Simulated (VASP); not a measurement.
A VASP 6.6.1 single-point calculation on TlBr

INCAR

```
LCHARG = .FALSE.
LASPH = .TRUE.
GGA = PE
LWAVE = .FALSE.
ISIF = 2
PREC = Accurate
IBRION = -1
SIGMA = 0.02
ISMEAR = -1
LREAL = .FALSE.
EDIFF = 1E-7
NBANDS = 17
ENCUT = 520
LMAXMIX = 6
NELM = 74
NSW = 0
```

KPOINTS

```
KPOINTS created by Atomic Simulation Environment
0
Gamma
6 6 6
0 0 0
```

POSCAR

```
Tl Br
 1.0000000000000000
     0.0000000000000000    3.3407209153999999    3.3407209153999999
     3.3975131709999999    0.0000000000000000    3.3407209153999999
     3.3975131709999999    3.3407209153999999    0.0000000000000000
 Tl  Br
   1   1
Cartesian
  0.0000000000000000  0.0000000000000000  0.0000000000000000
  3.3975131709999999  3.3407209153999995  3.3407209153999995
```

The recommended PBE PAW datasets give the neutral cell 20 valence electrons.

Command

```
mpirun -np 1 vasp_std
```

OSZICAR

```
N       E                     dE             d eps       ncg     rms          rms(c)
DAV:   1     0.971476759306E+02    0.97148E+02   -0.94443E+03  1036   0.100E+03
DAV:   2    -0.166327001154E+01   -0.98811E+02   -0.95695E+02  1247   0.215E+02
DAV:   3    -0.584861314131E+01   -0.41853E+01   -0.41733E+01  1239   0.385E+01
DAV:   4    -0.587564472724E+01   -0.27032E-01   -0.27028E-01  1333   0.367E+00
DAV:   5    -0.587592274452E+01   -0.27802E-03   -0.27802E-03  1341   0.362E-01    0.280E+00
DAV:   6    -0.564126476758E+01    0.23466E+00   -0.44277E-01  1128   0.284E+00    0.160E+00
DAV:   7    -0.562703053625E+01    0.14234E-01   -0.14087E-01  1071   0.144E+00    0.826E-01
DAV:   8    -0.563262155834E+01   -0.55910E-02   -0.18531E-02  1116   0.843E-01    0.190E-01
DAV:   9    -0.563232090982E+01    0.30065E-03   -0.31186E-03  1220   0.275E-01    0.651E-02
DAV:  10    -0.563261174235E+01   -0.29083E-03   -0.46013E-04  1101   0.106E-01    0.275E-02
DAV:  11    -0.563262444994E+01   -0.12708E-04   -0.72240E-05  1291   0.500E-02    0.649E-03
DAV:  12    -0.563262961677E+01   -0.51668E-05   -0.11234E-05  1106   0.185E-02    0.236E-03
DAV:  13    -0.563263026590E+01   -0.64913E-06   -0.99984E-07  1237   0.511E-03    0.127E-03
DAV:  14    -0.563263032158E+01   -0.55679E-07   -0.24041E-07  1085   0.198E-03
   1 F= -.56326303E+01 E0= -.56326303E+01  d E =-.147872E-11
```

From OUTCAR

```
k-points           NKPTS =     30   k-points in BZ     NKDIM =     30   number of bands    NBANDS=     17

   NELECT =      20.0000    total number of electrons

   dimension x,y,z NGX =    36 NGY =   36 NGZ =   36
   dimension x,y,z NGXF=    72 NGYF=   72 NGZF=   72

  energy-cutoff  :      520.00
  volume of cell :       75.84
      direct lattice vectors                 reciprocal lattice vectors
     0.000000000  3.340720915  3.340720915    -0.147166464  0.149668294  0.149668294
     3.397513171  0.000000000  3.340720915     0.147166464 -0.149668294  0.149668294
     3.397513171  3.340720915  0.000000000     0.147166464  0.149668294 -0.149668294

 k-points in reciprocal lattice and weights: KPOINTS created by Atomic Simulation Env
   0.00000000  0.00000000  0.00000000       0.005
   0.16666667  0.00000000  0.00000000       0.037
   0.33333333  0.00000000  0.00000000       0.037
   0.50000000 -0.00000000 -0.00000000       0.019
   0.16666667  0.16666667  0.00000000       0.019
   0.33333333  0.16666667  0.00000000       0.074
   0.50000000  0.16666667  0.00000000       0.074
  -0.33333333  0.16666667  0.00000000       0.074
   ...

 E-fermi :   1.6371

 k-point     1 :       0.0000    0.0000    0.0000
  band No.  band energies     occupation
      1     -12.5167      2.00000
      2      -8.7974      2.00000
      3      -8.7974      2.00000
      4      -8.7944      2.00000
      5      -8.7906      2.00000
      6      -8.7829      2.00000
      7      -2.9716      2.00000
      8      -0.3813      2.00000
      9      -0.3813      2.00000
     10      -0.3219      2.00000
     11       7.1885      0.00000
     12       7.4033      0.00000
     13       7.4033      0.00000
     14       9.3090      0.00000
     15       9.3874      0.00000
     16       9.3874      0.00000
     17       9.7394      0.00000

 k-point     2 :       0.1667    0.0000    0.0000
  band No.  band energies     occupation
      1     -12.4817      2.00000
      2      -8.7989      2.00000
      3      -8.7960      2.00000
      4      -8.7959      2.00000
      5      -8.7868      2.00000
      6      -8.7855      2.00000
      7      -3.2503      2.00000
      8      -0.3410      2.00000
      9      -0.3143      2.00000
     10       0.0189      2.00000
     11       5.8181      0.00000
     12       6.5839      0.00000
     13       6.6977      0.00000
     14       9.1269      0.00000
     15       9.8110      0.00000
     16       9.8415      0.00000
     17      11.3558      0.00000

 k-point     3 :       0.3333    0.0000    0.0000
  band No.  band energies     occupation
      1     -12.4099      2.00000
      2      -8.8122      2.00000
      3      -8.8083      2.00000
      4      -8.7965      2.00000
      5      -8.7753      2.00000
      6      -8.7725      2.00000
      7      -3.6846      2.00000
      8      -0.2546      2.00000
      9      -0.2532      2.00000
     10       0.7410      2.00000
     11       4.1470      0.00000
     12       5.6771      0.00000
     13       5.7640      0.00000
     14       9.4280      0.00000
     15      10.9507      0.00000
     16      10.9622      0.00000
     17      12.8890      0.00000

 ...

  Total        0.0301525      0.2754488      0.2754488      0.0000000      0.0000000      0.0000000
  in kB        0.6370337      5.8194236      5.8194236      0.0000000      0.0000000      0.0000000
  external PRESSURE =       4.0919603 kB  Pullay stress =       0.0000000 kB

 POSITION                                       TOTAL-FORCE (eV/Angst)
 -----------------------------------------------------------------------------------
      0.00000      0.00000      0.00000         0.000000      0.000000      0.000000
      3.39751      3.34072      3.34072        -0.000000     -0.000000      0.000000
 -----------------------------------------------------------------------------------
    total drift:                                0.000000      0.000000      0.000000

  FREE ENERGIE OF THE ION-ELECTRON SYSTEM (eV)
  ---------------------------------------------------
  free  energy   TOTEN  =        -5.6326303216 eV

  energy  without entropy=       -5.6326303216  energy(sigma->0) =       -5.63263032
```

It converged. Results: gap between bands v and c on the k mesh 2.23 eV; least direct gap on the k mesh 2.23 eV; pressure 0.4 GPa. Band v is the last that the valence electrons fill when counted band by band, and c is the next.

On sound settings PBE gives a gap of 2.23 eV on its mesh and a pressure of 0.4 GPa for the intended cell.

The run took about 14 s on one core of a shared host (Intel Xeon 6975P-C) and held 0.21 GiB at most.
